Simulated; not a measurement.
All numbers below come from an electronic-structure code, DFT PBE, scalar-relativistic, plane waves, PAW. Several structures of Ta₂SiOF₂ were relaxed, and the powder pattern of one of them was computed from 10° to 70° in 2θ (λ = 1.5406 Å; lines under 1 % are left out).

Cu Kα1 powder pattern (kinematic, no thermal factors).
2θ (°) (relative intensity): 14.53 (100), 26.42 (1), 29.31 (17), 31.23 (20), 34.60 (58), 43.36 (34), 44.60 (6), 44.75 (20), 47.30 (22), 54.40 (13), 55.45 (16), 60.79 (3), 65.03 (9), 65.14 (6), 67.15 (8), 69.94 (6)

Problem. Which structure gives it?
1.

Space group P4mm (No. 99). a = 4.047 Å, b = 4.047 Å, c = 6.090 Å, α = 90.00°, β = 90.00°, γ = 90.00°
| atom | site | symmetry | x | y | z |
| --- | --- | --- | --- | --- | --- |
| Ta | 2c | 2mm. | 0.5000 | 0.0000 | 0.0130 |
| Si | 1a | 4mm | 0.0000 | 0.0000 | 0.2687 |
| O | 1b | 4mm | 0.5000 | 0.5000 | 0.8855 |
| F | 1a | 4mm | 0.0000 | 0.0000 | 0.5404 |
| F | 1b | 4mm | 0.5000 | 0.5000 | 0.2779 |

2.

Space group P4/mmm (No. 123). a = 4.737 Å, b = 4.737 Å, c = 4.140 Å, α = 90.00°, β = 90.00°, γ = 90.00°
| atom | site | symmetry | x | y | z |
| --- | --- | --- | --- | --- | --- |
| Ta | 2f | mmm. | 0.5000 | 0.0000 | 0.0000 |
| Si | 1c | 4/mmm | 0.5000 | 0.5000 | 0.0000 |
| O | 1a | 4/mmm | 0.0000 | 0.0000 | 0.0000 |
| F | 2e | mmm. | 0.5000 | 0.0000 | 0.5000 |

3.

Space group P3m1 (No. 156). a = 2.966 Å, b = 2.966 Å, c = 13.187 Å, α = 90.00°, β = 90.00°, γ = 120.00°
```tsv
atom	site	symmetry	x	y	z
Ta	1a	3m.	0.0000	0.0000	0.0092
Ta	1b	3m.	0.3333	0.6667	0.8268
Si	1a	3m.	0.0000	0.0000	0.4495
O	1c	3m.	0.6667	0.3333	0.0942
F	1a	3m.	0.0000	0.0000	0.7160
F	1b	3m.	0.3333	0.6667	0.3442
```

Solution. 1. Its strongest line, at 2θ = 14.53°, has d = λ/(2 sin θ) = 6.090 Å and is the (0 0 1) reflection of the conventional P4mm cell with a = 4.047 Å, c = 6.090 Å. The others have their strongest lines at 26.6° (2); 37.5° (3).

The cells needn't be stable.
